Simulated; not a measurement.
## Calculated ¹¹⁹Sn Mössbauer parameters for SnI₄

Cell: a COD entry, its atoms then relaxed with PBE in this cell.

Space group Pa-3 (No. 205); a = 12.2600 Å.

| site | Wyckoff | site symmetry | x | y | z |
| --- | --- | --- | --- | --- | --- |
| Sn | 8c | .3. | 0.1292 | 0.1292 | 0.1292 |
| I9 | 8c | .3. | 0.2565 | 0.2565 | 0.2565 |
| I17 | 24d | 1 | 0.0051 | 0.9991 | 0.2577 |

One atom of each set is listed.

All values are calculated (DFT, r2SCAN, plane waves and PAW, scalar-relativistic, 500 eV cutoff, Γ-centred 3×3×3 k-points, Fermi–Dirac smearing 0.02 eV), not measured.

Isomer shifts (against SnO₂) follow from the electron density at the nucleus, δ = α(ρ − ρ₀), with α = 0.093 mm s⁻¹ a₀³ and ρ₀ = 183072.84 a₀⁻³ from a line fitted to 8 measured compounds at this level of theory (rms miss 0.14 mm/s). ΔE_Q = ½eQV_zz(1 + η²/3)^½ with Q = -0.132 b for the 23.9 keV state.

(1) Give the isomer shift and quadrupole splitting of each Sn site.

## Answers

(1) 

| site | atoms | first shell | ρ − ρ₀ (a₀⁻³) | δ (mm/s) | ΔE_Q (mm/s) | η |
| --- | --- | --- | --- | --- | --- | --- |
| Sn | 8 | 4 I at 2.70–2.71 Å | 17.1 | 1.59 | 0.04 | 0.00 |

The shift of Sn is between ionic Sn(IV) and covalent tin.

Without spin–orbit coupling the gradients at and beside I can be off by some per cent, at some sites by more. With these PAW files V_zz is typically within 2 to 3 % of all-electron values, but misses above 10 % occur on Sn.

Time and hardware: a run of the calculation behind this (40 atoms in its input) took 3.1 min on 4 threads of Intel Xeon Platinum 8259CL (Skylake/Cascade Lake), with a peak memory of 7.7 GiB. Launch command: `dft run input.yaml --threads 4 --pin off --max-ram 10240MiB --backend cpu --events-out ev --progress --plain --runs-dir out`. The host was shared with other jobs. The program was a development build.
